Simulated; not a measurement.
## ThSi₂ in the AlB2-type structure

The computed numbers are results of HSE06, scalar-relativistic (no spin polarisation) in a plane-wave PAW code at 420 eV, Γ-centred 6×6×6 mesh, 0.05 eV Gaussian smearing. The datasets are the program's generated set soft_2.

```
Th Si
1.0
     4.10535    0.00000    0.00000
    -2.05267    3.55533    0.00000
     0.00000    0.00000    4.16400
Th Si
1 2
Direct
  0.00000 0.00000 0.00000
  0.33333 0.66667 0.50000
  0.66667 0.33333 0.50000
```

The start was a prototype's sites filled with these elements; the Crystallography Open Database holds the compound in this structure.

The volume is at zero pressure for this level.

The cell has space group P6/mmm (read at 0.01 Å). In it the stress is -0.28, -0.28, -0.26, 0.00, 0.00, 0.00 GPa and the largest force component 0.000 eV/Å. Each change below starts from this cell, without further relaxation. Stress is in GPa, positive in compression, in the order xx, yy, zz, yz, xz, xy; energies are counted from the cell above and are free energies with the smearing's entropy, which match forces and stress in a metal.

Question: What happens when atom 3 (Si) is moved by 0.20 Å along x?

Answer: The energy changes by 182.6 meV per cell, and the force on it along the shift is -1.904 eV/Å (−F/u = 9.52 eV/Å²). Stress: 3.88, 1.70, -0.15, 0.00, 0.00, 3.35.
| atom | Fx (eV/Å) | Fy | Fz |
| --- | --- | --- | --- |
| Th1 | 0.482 | -0.136 | 0.000 |
| Si2 | 1.422 | 0.416 | 0.000 |
| Si3 | -1.904 | -0.280 | 0.000 |
In a harmonic crystal the energy would rise by −½F·u = ½ × 9.52 × 0.20² eV = 190.4 meV, close to the run's value; the rest is anharmonic or numerical.

Question: What stress follows from an engineering strain of 3 % in xy, atoms carried along?

Answer: 1.29, -0.86, -0.68, 0.00, 0.00, 0.34 GPa; the energy changes by -3.5 meV per cell.
| atom | Fx (eV/Å) | Fy | Fz |
| --- | --- | --- | --- |
| Th1 | 0.000 | 0.000 | 0.000 |
| Si2 | -0.220 | -0.014 | 0.000 |
| Si3 | 0.220 | 0.014 | 0.000 |
The stress implies an energy change of -1.9 meV, which the run doesn't match: the electronic state changed under the strain or, in a metal, the mesh is too coarse, so no elastic constant can be read from it.

For elements this heavy, spin–orbit coupling would shift levels and gaps; it isn't included here. Pressures of hybrids are less tightly converged. For a metal under a hybrid functional this mesh is coarse. A displaced or strained copy of the relaxed cell lay 1.2 meV/atom lower, so the structure isn't a true minimum at this level, unless the mesh, which matters in a metal, makes it so.

Moving one Si atom within its honeycomb layer meets a strong restoring force, and most of the reaction falls on the other Si sublattice (1.422 eV/Å along the shift, against 0.482 on Th). This fits a covalent σ-bonded Si network, with Th acting as electron donor and binding the layers through Th d–Si p mixing. The transverse forces vanish to first order by the site's symmetry, so they reflect anharmonicity.

The shear behaves differently. In a hexagonal crystal, an xy strain should not split the xx and yy stresses to first order, yet here that splitting exceeds the shear stress itself. This suggests a response dominated by states near the Fermi level or their sampling, rather than by bond stiffness. The opposing forces on the two Si atoms show that internal relaxation would lower the sheared cell's energy further. A stiff in-plane Si displacement therefore doesn't establish resistance to shear, and buckling of the Si layers remains untested.

Time and hardware: 3 timed runs behind this (HSE06 single point; inputs of 3 atoms) needed 25 s to 1.8 min of wall time each, on 4 threads of AMD EPYC 9R45 (Zen 5). Launch command: `dft run input.yaml --threads 4 --pin off --max-ram 8192MiB --backend cpu --events-out ev --progress --plain --runs-dir out`. The hosts were shared, so the times are rough. The program was a development build.
